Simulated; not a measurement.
CsCl-type NbO

Computed with an electronic-structure code (plane waves, PAW, 420 eV cutoff): PBEsol, scalar-relativistic, collinear spin, 12×12×12 k-mesh, Gaussian smearing of 0.05 eV; PAW files: the program's generated set soft_2.

```yaml
crystal:
  lattice:
    - [2.77563, 0.00000, 0.00000]
    - [0.00000, 2.77563, 0.00000]
    - [0.00000, 0.00000, 2.77563]
  atoms:
    - { symbol: Nb, position: [0.00000, 0.00000, 0.00000] }
    - { symbol: O, position: [0.50000, 0.50000, 0.50000] }
```

The cell came from substitution into a structure type; whether the compound takes it is for experiment to say.

Magnetic state: non-magnetic, site spin moments none.

The run above is the reference. The same cell was run again with other input settings; several of them aren't fit for production, so the rows show the settings' effect and aren't properties of the material.

```tsv
keys changed	outcome	ΔE (meV/atom)	P (GPa)	gap on the mesh (eV)	cell moment (μB)	largest force component (eV/Å)	SCF iterations	rough core-seconds	new warnings
none (reference)	converged	0.0	0.0	metal	0.00	0.000	–	–	–
hamiltonian.dispersion: "d3bjatm"; scf.initial_density.chi_scale: 0.1	converged	–	-5.3	metal	0.00	0.000	11	11	–
```

ΔE is the energy with the smearing extrapolated to zero. It is left out where the change alters the Hamiltonian or the spin treatment. The varied runs start from atomic densities (corrected by the program's trained start where that serves), with the default search for lower states unless a row changes it.

What happens with these changes: scf.n_extra_bands: 2; hamiltonian.xc: "pbesol" → "rpbe"?

outcome converged, P (GPa) 14.1, gap on the mesh (eV) metal, cell moment (μB) 0.00, largest force component (eV/Å) 0.000, SCF iterations 11, rough core-seconds 10, new warnings moment headroom below auto.

What happens with these changes: scf.mixing.algorithm: "anderson"; scf.mixing.beta: 0.2; scf.mixing.ndim: 16; hamiltonian.pseudopotentials: {"kind": "paw", "source": "jth"}; scf.convergence.dr2_threshold: 0.0001?

outcome refused, SCF iterations 0, rough core-seconds 0.1. Message: inconsistent input (hamiltonian.pseudopotentials.source, hamiltonian.xc, hamiltonian.pseudopotentials.xc_functional): this build's library has no table of `source: jth` for `kind: paw` and the PBEsol files: it has one for `kind: paw` and the PBE files, or for `kind: paw` and the LDA files. Leave `source` out

The pair part of a dispersion correction pulls inward (a three-body part mostly pushes out), and in metals and ionic crystals with large ions it often overbinds.

1 further run (cut off, refused for memory, with changed atoms or starts, or in doubt) is left out.

Of the reference: The starting moments died out; a magnetic state reached from other starts isn't excluded. A displaced or strained copy of the relaxed cell lay 2.5 meV/atom lower, so the structure isn't a true minimum at this level, unless the mesh, which matters in a metal, makes it so.

Hardware used for the timed run behind this: 4 threads of Intel Xeon at 2.5 GHz (Skylake/Cascade Lake). The host was shared with other jobs. The program was a development build.
